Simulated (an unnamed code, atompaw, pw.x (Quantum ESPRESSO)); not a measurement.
**Zr: does the PAW (atompaw) potential hold in the solid?**

Zr, PAW, made with atompaw 4.2.0.5 (PBE, scalar-relativistic). Core [Ar] 3d10, reference 4s2 4p6 4d2 5s2 5p0. Waves: 4s (bound): rc 2.25 bohr; 5s (bound): rc 1.60 bohr; 4p (bound): rc 1.80 bohr; 5p (bound, empty): rc 2.50 bohr; 4d (bound): rc 2.20 bohr; 4d channel at 0.25 Ry: rc 2.20 bohr. Local part: bessel scheme, radius 1.80 bohr. Core correction: smooth core density matched at 1.95 bohr. Augmentation charge: besselshape compensation charge, radius 2.10 bohr; PAW radius 2.50 bohr; waves and projectors: custom polynom gramschmidtortho.

Atomic tests: cutoffs needed: 21 Ry and 40 Ry (the cutoffs (Ry, on a coarse ladder) from which the occupation-weighted sum of valence levels, in a spherical-Bessel basis at the reference potential, stays within 10 and 1 mRy of its value at 400 Ry); ghost test: no extra level below or beside the all-electron valence levels (s, p, d, f tested) (spherical-Bessel basis up to 400 Ry, 20 bohr box); lowest eigenvalue of the overlap operator: 0.30 (s channel).

Crystal test: fcc Zr in pw.x 7.5, no spin, 13³ k-points, Fermi–Dirac smearing 0.01 Ry, cutoffs 50/500 Ry. The reference is all-electron LAPW (unnamed code) with the same functional, mesh and smearing; V0 and B0 come from Birch–Murnaghan fits to the pressures at five volumes. Errors are pseudo minus all-electron; Δ is the rms difference of the E(V) curves that follow from these fits, minima aligned, over ±6 % about the mean V0. Mesh and smearing are coarse, so the numbers serve the comparison and aren't converged zero-temperature values; the lattice is a test structure that the element need not adopt.

| V (Å³/atom) | P all-electron (GPa) | P pseudo (GPa) |
| --- | --- | --- |
| 22.068 | 5.32 | 5.69 |
| 22.648 | 2.68 | 3.01 |
| 23.229 | 0.31 | 0.60 |
| 23.810 | -1.83 | -1.57 |
| 24.390 | -3.75 | -3.52 |

All-electron: a0 = 4.534 Å (V0 = 23.31 Å³/atom), B0 = 89.0 GPa.

Pseudopotential: mean pressure error (GPa): +0.29; a0 (Å): 4.539; a0 error (%): +0.11; B0 error (%): +0.5; Δ (meV/atom): 1.5.

Question: At the middle volume, how do free energy and pressure move when the wave cutoff is lowered (ecutrho held at 500 Ry)?

Answer:

```
cutoff (Ry)  shift of F (meV/atom)  shift of P (GPa)
         22                  +85.0             -1.33
         30                  +47.3             -0.84
         40                   +4.1             -0.24
```

The run at the middle volume (84 k-points, 8 iterations) took about 25 s on one core of a shared host (Intel(R) Xeon(R) Platinum 8259CL CPU @ 2.50GHz, 96 threads, 755 GiB, load 48).
